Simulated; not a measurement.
Zone-centre phonons of SnGe at 1.4 GPa: input and output

All numbers below come from DFT PBE, scalar-relativistic, plane waves, PAW.

Launched with:
```bash
dft run input.yaml --threads 1 --pin off --max-ram 1228MiB --backend cpu --events-out ev --progress --plain --runs-dir out
```

Input (bare energies are in eV):
```yaml
crystal:
  lattice:
    - [0.0, 2.8811, 2.8811]
    - [2.8811, 0.0, 2.8811]
    - [2.8811, 2.8811, 0.0]
  atoms:
    - { symbol: Sn, position: [0.0, 0.0, 0.0] }
    - { symbol: Ge, position: [0.5, 0.5, 0.5] }
basis:
  ecutwfc: 420
kpoints:
  mp_grid: { grid: [12, 12, 12] }
hamiltonian:
  xc: pbe
scf:
  occupations: { method: fermi_dirac, width: 0.15 }
output:
  eigenvalues: true
phonons:
  method: dfpt
  eigenvectors: true
```

Results section of the output:
```
--- Phonons (Γ-DFPT): 2 representative perturbations + reference, on 163 of 1728 k-points (Σ response iterations 6) ---
  k mesh reduced under 8 symmetry operations, with k and −k counted as one. Each operation leaves every solved perturbation unchanged. A smaller set is not used because it would not reduce the number of displacements ...
  ASR residual: 2.872e-5 → 0.000e0 eV/Å²; symmetrization residual: 3.514e-6 eV/Å²
  ASR residual per site (eV/Å²): 1.75e-5 2.87e-5
  Γ frequencies (cm⁻¹): 0.00 0.00 0.00 131.12 131.12 131.12
  non-analytic LO–TO correction: not included (Born effective charges unavailable; polar crystals: no LO–TO splitting at Γ)
```

The run took 78 s on 1 thread of Arm Neoverse N1, with other jobs on the host, peak memory 0.79 GiB.

The cell is the ideal cubic rocksalt prototype; this isn't the usual structure of the compound. In a metal, frequencies and elastic constants depend on the k mesh and the smearing, soft modes and shear constants most.